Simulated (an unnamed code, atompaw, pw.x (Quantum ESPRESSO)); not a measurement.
# Zn: does the PAW (atompaw) potential hold in the solid?

Zn, PAW, made with atompaw 4.2.0.5 (PBEsol, scalar-relativistic). Core [Ar], reference 3d10 4s2 4p0. Waves: 4s (bound): rc 2.30 bohr; 4s channel at 0.4 Ry: rc 2.30 bohr; 4p (bound, empty): rc 2.30 bohr; 4p channel at 0.85 Ry: rc 2.10 bohr; 3d (bound): rc 1.25 bohr; 3d channel at -0.4 Ry: rc 1.25 bohr. Local part: troulliermartins scheme with l = 3 at -0.5 Ry, radius 1.95 bohr. Core correction: smooth core density matched at 2.20 bohr. Augmentation charge: gaussian compensation charge, radius 2.10 bohr; PAW radius 2.30 bohr; waves and projectors: custom rrkj gramschmidtortho.

Atomic tests: cutoffs needed: 90 Ry and 140 Ry (the cutoffs (Ry, on a coarse ladder) from which the occupation-weighted sum of valence levels, in a spherical-Bessel basis at the reference potential, stays within 10 and 1 mRy of its value at 400 Ry); ghost test: no extra level below or beside the all-electron valence levels (s, p, d, f tested) (spherical-Bessel basis up to 400 Ry, 20 bohr box); lowest eigenvalue of the overlap operator: 0.35 (s channel).

Crystal test: fcc Zn in pw.x 7.5, no spin, 15³ k-points, Fermi–Dirac smearing 0.01 Ry, cutoffs 170/900 Ry. The reference is all-electron LAPW (unnamed code) with the same functional, mesh and smearing; V0 and B0 come from Birch–Murnaghan fits to the pressures at five volumes. Errors are pseudo minus all-electron; Δ is the rms difference of the E(V) curves that follow from these fits, minima aligned, over ±6 % about the mean V0. Mesh and smearing are coarse, so the numbers serve the comparison and aren't converged zero-temperature values; the lattice is a test structure that the element need not adopt.

All-electron: a0 = 3.839 Å (V0 = 14.15 Å³/atom), B0 = 87.1 GPa.

Question: How far does the potential miss the all-electron equation of state?

Answer: mean pressure error (GPa): -0.82; a0 (Å): 3.827; a0 error (%): -0.32; B0 error (%): +3.1; Δ (meV/atom): 2.6.

```tsv
V (Å³/atom)	P all-electron (GPa)	P pseudo (GPa)
13.474	4.84	3.92
13.828	2.12	1.25
14.183	-0.21	-1.04
14.538	-2.20	-3.00
14.892	-3.90	-4.60
```

Question: At the middle volume, how do free energy and pressure move when the wave cutoff is lowered (ecutrho held at 900 Ry)?

Answer:

```
cutoff (Ry)  shift of F (meV/atom)  shift of P (GPa)
         76                 +154.6             +0.43
        102                  +45.8             -2.93
        136                  +10.3             +0.14
```

Input at the middle volume:

```
&control
  calculation='scf', prefix='x', pseudo_dir='./', outdir='./tmp', tstress=.true., disk_io='none'
/
&system
  ibrav=0, nat=1, ntyp=1, ecutwfc=170, ecutrho=900, nbnd=14,
  occupations='smearing', smearing='fd', degauss=0.01
/
&electrons
  conv_thr=1e-09, mixing_beta=0.4, electron_maxstep=70
/
ATOMIC_SPECIES
Zn 1.0 Zn.UPF
CELL_PARAMETERS angstrom
  0.00000000 1.92123004 1.92123004
  1.92123004 0.00000000 1.92123004
  1.92123004 1.92123004 0.00000000
ATOMIC_POSITIONS crystal
Zn 0.0000 0.0000 0.0000
K_POINTS automatic
15 15 15 0 0 0
```

```bash
pw.x < Zn.scf.in > Zn.scf.out
```

Lines of the output:

```
Message from routine setup:
     using ibrav=0 with symmetry is DISCOURAGED, use correct ibrav instead
     lattice parameter (alat)  =       5.1344  a.u.
     unit-cell volume          =      95.7116 (a.u.)^3
     number of electrons       =        12.00
     number of Kohn-Sham states=           14
     kinetic-energy cutoff     =     170.0000  Ry
     charge density cutoff     =     900.0000  Ry
     scf convergence threshold =      1.0E-09
     Exchange-correlation= SLA PW PSX PSC
     number of k points=   120  Fermi-Dirac smearing, width (Ry)=  0.0100
     iteration #  1     ecut=   170.00 Ry     beta= 0.40
     total energy              =    -241.01367377 Ry
     estimated scf accuracy    <       0.05852556 Ry
     iteration #  2     ecut=   170.00 Ry     beta= 0.40
     total energy              =    -241.04097556 Ry
     estimated scf accuracy    <       0.00733825 Ry
     iteration #  3     ecut=   170.00 Ry     beta= 0.40
     total energy              =    -241.04251916 Ry
     estimated scf accuracy    <       0.00068419 Ry
     iteration #  4     ecut=   170.00 Ry     beta= 0.40
     total energy              =    -241.04257867 Ry
     estimated scf accuracy    <       0.00005972 Ry
     iteration #  5     ecut=   170.00 Ry     beta= 0.40
     total energy              =    -241.04258193 Ry
     estimated scf accuracy    <       0.00000720 Ry
     iteration #  6     ecut=   170.00 Ry     beta= 0.40
     total energy              =    -241.04258440 Ry
     estimated scf accuracy    <       0.00000004 Ry
     iteration #  7     ecut=   170.00 Ry     beta= 0.40
     total energy              =    -241.04258444 Ry
     estimated scf accuracy    <       0.00000002 Ry
     iteration #  8     ecut=   170.00 Ry     beta= 0.40
     total energy              =    -241.04258445 Ry
     estimated scf accuracy    <          2.4E-09 Ry
     iteration #  9     ecut=   170.00 Ry     beta= 0.40
     the Fermi energy is    13.0241 ev
!    total energy              =    -241.04258445 Ry
     estimated scf accuracy    <          3.1E-11 Ry
     smearing contrib. (-TS)   =      -0.00131295 Ry
     The total energy is F=E-TS. E is the sum of the following terms:
     one-electron contribution =     -55.63929282 Ry
     hartree contribution      =      31.02028922 Ry
     xc contribution           =     -16.20359878 Ry
     ewald contribution        =     -90.92441933 Ry
     one-center paw contrib.   =    -109.29424978 Ry
     convergence has been achieved in   9 iterations
          total   stress  (Ry/bohr**3)                   (kbar)     P=      -10.42
     Message from routine punch:
     Nothing written, as per user request (disk_io='none')
```

The run at the middle volume (120 k-points, 9 iterations) took about 61 s on one core of a shared host (Intel(R) Xeon(R) 6975P-C, 192 threads, 378 GiB, load 39).
